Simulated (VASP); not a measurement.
A run of VASP 6.6.1:

Contents of INCAR:

```
PREC = Accurate
ENCUT = 600
EDIFF = 1E-6
ISMEAR = 0
SIGMA = 0.02
LREAL = False
LASPH = True
NELM = 100
ALGO = Fast
ISIF = 3
LWAVE = False
LCHARG = False
IBRION = 2
NSW = 100
EDIFFG = -0.002
```

The input KPOINTS:

```
regular mesh
0
Gamma
  8 8 8
```

File POSCAR:

```
MgSe
1.0
    0.0000000000      2.9750000000      2.9750000000
    2.9750000000      0.0000000000      2.9750000000
    2.9750000000      2.9750000000      0.0000000000
Mg Se
1 1
Direct
    0.0000000000      0.0000000000      0.0000000000
    0.2500000000      0.2500000000      0.2500000000
```

Potentials or basis: VASP PAW LDA potentials, release 64 (Mg, Se).

Run with:

```sh
$ cat potpaw_LDA.64/Mg/POTCAR potpaw_LDA.64/Se/POTCAR > POTCAR
$ mpirun -np 1 vasp_std > vasp.out
```

Hardware: 1 thread of AMD EPYC 7R43 64-Core Processor (Zen 3), with other jobs on the host.

Task: Estimate the wall time of this run.

Result: It took 28 s on 1 thread of AMD EPYC 7R43 64-Core Processor (Zen 3), on a shared host, peak memory 0.16 GiB. Counts: scf iterations 28, k points 29, ion steps 3.
